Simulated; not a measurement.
Charge transition levels of Na started on a Si site in α-quartz SiO2

Supercell of 72 atoms (a = 9.902 Å, b = 9.902 Å, c = 10.886 Å, α = 90.00°, β = 90.00°, γ = 120.00°), the single k point (¼, ¼, ¼) without its symmetry partners, the program with PAW and plane waves, without spin–orbit coupling. Each charge state was relaxed with PBEsol; other functionals are single points on PBEsol atoms unless said otherwise; where several starts ran, each row takes the lowest. The valence top and gap of the host come from its small cell on a dense mesh, with the band extrema sought between the mesh points, lined up by the mean potential. Energies hold the monopole and alignment terms (assumed dielectric constant 4.5) and put the Fermi level at the host's valence top.

PBEsol (host gap 5.72 eV):

```tsv
charge	energy less that of q = −2 (eV)	moment (μB)	nearest atoms to the placed atom or the middle of the vacant sites (Å)
−2	0.000	1.0	O 2.10, O 2.10, O 2.12, O 2.12
−3	3.582	0 (no spin)	O 2.12, O 2.12, O 2.15, O 2.15
```

Question: Where do the PBEsol transition levels lie? A level (q/q′) is [E(q′) − E(q)]/(q − q′).

Answer: Among the charges computed, from the valence top: (−2/−3) at 3.58 eV.

Question: With a host gap of 7.67 eV, estimate where HSE06 (atoms relaxed with HSE06) puts the levels of the charges −2, −3.

Answer: Among the charges computed, from the valence top: (−2/−3) at 4.56 eV.

HSE06 (atoms relaxed with HSE06) (host gap 7.67 eV):

```csv
charge,energy less that of q = −2 (eV),moment (μB),nearest atoms to the placed atom or the middle of the vacant sites (Å)
−2,0.000,1.0,"O 2.05, O 2.05, O 2.19, O 2.19"
−3,4.558,0 (no spin),"O 2.11, O 2.11, O 2.14, O 2.14"
```

Semilocal functionals tend to spread a hole or an electron that a hybrid traps.

Both functionals place the (−2/−3) level somewhat above mid-gap, at 3.58 eV in PBEsol and 4.56 eV in HSE06, so the last electron enters a deep acceptor state rather than a shallow one. Na supplies one valence electron where Si supplies four, so charge −3 corresponds formally to Na⁺ among filled O 2p shells, and −2 to one hole in them. Replacing Si⁴⁺ by Na⁺ removes both the covalent Si–O stabilisation and much of the attractive potential at the adjacent oxygens. Their lone-pair states therefore rise well above the valence top, helped by repulsion within the already negative centre.

In HSE06 the hole state has two Na–O distances of 2.05 Å and two of 2.19 Å, a much wider split than at −3. This suggests that the hole sits mainly on the more distant oxygens, whose attraction to Na⁺ it weakens. The level separates −2 from −3 only; whether −2 has a stability range of its own depends on the less negative charges.

Time and hardware: 15 of the runs behind this took 0.2 s to 23 min of wall time each (median 9.4 s), on 2 to 8 threads of Arm Neoverse V2 (where recorded), plus one NVIDIA GB200 or GB300 GPU for 8 of the runs. Of these: PBEsol single point (5 runs), 0.2 to 27 s each on 7 to 8 threads, plus one NVIDIA GB300 GPU for 2 of the runs; PBEsol relaxation (72 atoms), 9.4 s on one NVIDIA GB200 GPU, with 8 threads; HSE06 single point (4 runs), 3.9 s to 23 min each on 2 to 8 threads, plus one NVIDIA GB300 GPU for one of the runs; HSE06 relaxation (4 runs, 72 atoms), 23 s to 4.6 min each on 7 to 8 threads, plus one NVIDIA GB200 or GB300 GPU for 3 of the runs. The times give a sense of scale, and aren't a controlled comparison. Some machines were shared, and the program was a development build.
